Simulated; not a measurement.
AlB3Sb4, ordered on the zincblende lattice (P-43m) with 8 atoms a cell at its r2SCAN geometry, run in a PAW code at 2 levels of theory. No spin polarisation. The prototype was imposed, so other structures may be more stable.

The r2SCAN input:
```yaml
crystal:
  lattice:
    - [5.508381049, 0.0, 0.0]
    - [0.0, 5.508381049, 0.0]
    - [0.0, 0.0, 5.508381049]
  atoms:
    - { symbol: B, position: [0.5, 0.0, 0.0] }
    - { symbol: Sb, position: [0.7651842838, 0.2348157162, 0.2348157162] }
    - { symbol: B, position: [0.0, 0.5, 0.0] }
    - { symbol: Sb, position: [0.2348157162, 0.7651842838, 0.2348157162] }
    - { symbol: B, position: [0.0, 0.0, 0.5] }
    - { symbol: Sb, position: [0.2348157162, 0.2348157162, 0.7651842838] }
    - { symbol: Al, position: [0.5, 0.5, 0.5] }
    - { symbol: Sb, position: [0.7651842838, 0.7651842838, 0.7651842838] }
kpoints:
  mp_grid: { grid: [6, 6, 6] }
  band_path:
    path: [[0.0, 0.0, 0.0], [0.0, 0.5, 0.0], [0.5, 0.5, 0.0], [0.5, 0.5, 0.5]]
    npoints: 1
hamiltonian:
  xc: r2scan
scf:
  occupations: { method: fermi_dirac, width: 0.02 }
  n_extra_bands: 6
output:
  forces: true
  stress: true
  eigenvalues: true
```

Main results, then, where recorded, the levels near the gap in eV from the Fermi energy (columns number the bands from 0), one row a point of the path (Γ, X, M, R):
```
Crystal: 8 atoms, lattice volume = 167.137 Å³
Symmetry: 24 space group operations
Space group: P-43m (ITA 215)
```
```
Basis set: ecut = 500 eV, 4169 PW (Γ)
k-points: 20 of 216 (time reversal used)
SCF 1 converged in 7 iterations: F = -27003.777492 eV  dr2 = 1.56e-8
Free energy (F): -27003.777492 eV
Internal energy: -27003.777197 eV  (E = F + TS)
E sigma→0 (E₀):  -27003.777344 eV
Entropy (-TS):   -0.000295 eV (-0.037 meV/atom)
Fermi energy:    9.170942 eV
--- Forces (eV/Å), atoms counted from 1 ---
  atom   1  B       0.00000      0.00000      0.00000
  atom   2  Sb    -0.01014      0.01014      0.01014
  atom   3  B       0.00000      0.00000      0.00000
  atom   4  Sb      0.01014    -0.01014      0.01014
  atom   5  B       0.00000      0.00000      0.00000
  atom   6  Sb      0.01014      0.01014    -0.01014
  atom   7  Al      0.00000      0.00000      0.00000
  atom   8  Sb    -0.01014    -0.01014    -0.01014
--- Stress (GPa, compression-positive) ---
        0.016524       0.000000       0.000000
        0.000000       0.016524       0.000000
        0.000000       0.000000       0.016524
  P = ⅓ Tr σ = 0.0165 GPa (0.165 kbar)
```
```tsv
band_32	band_33	band_34	band_35	band_36	band_37	band_38
-3.602	-0.044	-0.044	-0.044	0.017	0.820	0.820
-2.833	-2.833	-1.864	-1.864	1.053	1.149	2.598
-2.525	-1.937	-1.406	-1.406	2.076	2.076	2.571
-1.862	-1.148	-1.148	-1.148	0.847	0.847	0.847
```

With r2SCAN the gap is 0.06 eV and direct, at Γ. (With 0.02 eV of smearing so small a gap leaves both edges partly filled, and it could close between the points sampled.)

HSE06. Against the first input these blocks differ (the band path and keys that only write files left aside):
```yaml
kpoints:
  mp_grid: { grid: [4, 4, 4] }
hamiltonian:
  xc: hse06
```

```
Basis set: ecut = 420 eV, 3239 PW (Γ)
k-points: 10 of 64 (time reversal used)
SCF 1 converged in 10 iterations: F = -26939.926557 eV  dr2 = 3.44e-11
Exchange kernel: α = 0.2500, screened, ω = 0.2079 Å⁻¹, Wigner–Seitz truncation, v(0) = 1046.4236 eV·Å³, q-mesh 4×4×4
SCF 2 stopped early in 7 iterations: F = -26958.040076 eV  dr2 = 1.95e-6
hybrid outer 1: dexx = +2.123e-2 eV, tail = 1.08e-4 eV
SCF 3 converged in 7 iterations: F = -26958.039931 eV  dr2 = 9.94e-10
hybrid outer 2: dexx = +2.268e-6 eV, tail = 2.06e-8 eV, Δε = 1.67e-3 eV, ΔF = 2.37e-3 eV/Å
Free energy (F): -26958.039931 eV
Fermi energy:    9.109784 eV
--- Forces (eV/Å), atoms counted from 1 ---
  atom   1  B       0.00000      0.00000      0.00000
  atom   2  Sb      0.03281    -0.03281    -0.03281
  atom   3  B       0.00000      0.00000      0.00000
  atom   4  Sb    -0.03281      0.03281    -0.03281
  atom   5  B       0.00000      0.00000      0.00000
  atom   6  Sb    -0.03281    -0.03281      0.03281
  atom   7  Al      0.00000      0.00000      0.00000
  atom   8  Sb      0.03281      0.03281      0.03281
--- Stress (GPa, compression-positive) ---
       -1.064821       0.000000       0.000000
        0.000000      -1.064821       0.000000
        0.000000       0.000000      -1.064821
  P = ⅓ Tr σ = -1.0648 GPa (-10.648 kbar)
```
```tsv
band_32	band_33	band_34	band_35	band_36	band_37	band_38
-3.915	-0.231	-0.231	-0.231	0.209	1.002	1.002
-3.103	-3.103	-2.097	-2.097	1.252	1.358	2.848
-2.771	-2.174	-1.632	-1.632	2.374	2.374	2.789
-2.103	-1.367	-1.367	-1.367	1.100	1.100	1.100
```

With HSE06 the gap is 0.44 eV and direct, at Γ. The mean pressure at these positions is -1.1 GPa, compression counted positive. The stress of a hybrid is loosely converged here.

The hybrids run on coarser meshes, which limits their stresses and small splittings of levels.

Totals of different functionals can't be compared.

No spin-orbit coupling is included; it can move band edges with weight on the heavy atoms by tenths of an eV.

Timing: 5 timed runs behind this (inputs of 8 atoms) took 9.8 to 98 s of wall time each (median 11 s), on 4 threads of Arm Neoverse V1. For example: r2SCAN single point, 10 s; r2SCAN relaxation, 22 s; HSE06 single point, 98 s. Launch command: `dft run input.yaml --threads 4 --pin off --max-ram 6451MiB --backend cpu --events-out ev --progress --plain --runs-dir out`. Each time covers all that its run computed. The hosts were shared, so the times are rough. The program was a development build.
